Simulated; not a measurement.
MgO + ZnS → MgS + ZnO

MgS (Fm-3m), 4×4×4 mesh:

```xyz
2
Lattice="0.0000 2.6000 2.6000 2.6000 0.0000 2.6000 2.6000 2.6000 0.0000" Properties=species:S:1:pos:R:3 pbc="T T T"
Mg    0.0000    0.0000    0.0000
S     2.6000    2.6000    2.6000
```

ZnO (F-43m), 4×4×4 mesh:

```
Zn O
1.0
     0.00000    2.29200    2.29200
     2.29200    0.00000    2.29200
     2.29200    2.29200    0.00000
Zn O
1 1
Direct
  0.00000 0.00000 0.00000
  0.25000 0.25000 0.25000
```

MgO (Fm-3m), 4×4×4 mesh:

```xyz
2
Lattice="0.0000 2.1055 2.1055 2.1055 0.0000 2.1055 2.1055 2.1055 0.0000" Properties=species:S:1:pos:R:3 pbc="T T T"
Mg    0.0000    0.0000    0.0000
O     2.1055    2.1055    2.1055
```

ZnS (F-43m), 4×4×4 mesh:

```xyz
2
Lattice="0.0000 2.7045 2.7045 2.7045 0.0000 2.7045 2.7045 2.7045 0.0000" Properties=species:S:1:pos:R:3 pbc="T T T"
Zn    0.0000    0.0000    0.0000
S     1.3523    1.3523    1.3523
```

RPA total energy on PBE orbitals, soft PAW set, first generation; wave cutoff 420 eV, correlation extrapolated to infinite response cutoff from cutoffs up to 280 eV, long-wavelength term: neglected.

PBE gives +1.30 eV.

Q: What does RPA give, and how does it split?

A: +1.20 eV: exact exchange +1.31 eV and correlation -0.10 eV. The meshes are coarse, which can move each part by tenths of an eV, so these aren't converged reaction energies.

Soft PAW datasets can recover too little correlation energy, by a few per cent up to a quarter and more. This ran on a trial build of the method.
